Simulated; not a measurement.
MgZn$_{2}$O$_{3}$: relaxed-ion elastic tensor

Theory: DFT PBE, scalar-relativistic, plane waves, PAW. Cutoff 420 eV, 12×12×12 k-points (Γ-centred), fixed occupations. No spin polarisation.

The cell, relaxed at this level:
```xyz
6
Lattice="-1.5244 1.5244 6.4481 1.5244 -1.5244 6.4481 1.5244 1.5244 -6.4481" Properties=species:S:1:pos:R:3 pbc="T T T"
Mg    0.0000    0.0000    0.0000
Zn    0.0000    0.0000    8.6062
Zn    0.0000    0.0000    4.2900
O     0.0000    0.0000   10.7633
O     0.0000    0.0000    6.4481
O     0.0000    0.0000    2.1329
```

The structure comes from a generated guess, relaxed at this level; another structure or a mixture of phases may lie lower.

(1) Give the relaxed-ion elastic constants (GPa, Voigt order xx yy zz yz xz xy, on the Cartesian axes of the cell above).

(2) Is the crystal stable against homogeneous strain?

(3) And the moduli of a polycrystal (Hill averages)?

Answers

(1)
```
275.9  74.8 125.8   0.0   0.0   0.0
 74.8 275.9 125.8   0.0   0.0   0.0
125.8 125.8 233.5   0.0   0.0   0.0
  0.0   0.0   0.0  98.6   0.0   0.0
  0.0   0.0   0.0   0.0  98.6   0.0
  0.0   0.0   0.0   0.0   0.0  52.7
```

(2) Yes: the least eigenvalue of the tensor is 52.7 GPa.

(3) B = 160 GPa, G = 77 GPa, E = 199 GPa, ν = 0.29.

Time and hardware: a run of the PBE elastic-constant calculation behind this (6 atoms in its input) took 3.6 min of wall time on 4 threads of Intel Xeon 6975P-C (Granite Rapids), with a peak memory of 1.1 GiB. Command: `dft run input.yaml --threads 4 --pin off --max-ram 8192MiB --backend cpu --events-out ev --progress --plain --runs-dir out`. The host was shared, so the time is rough. The program was a development build.
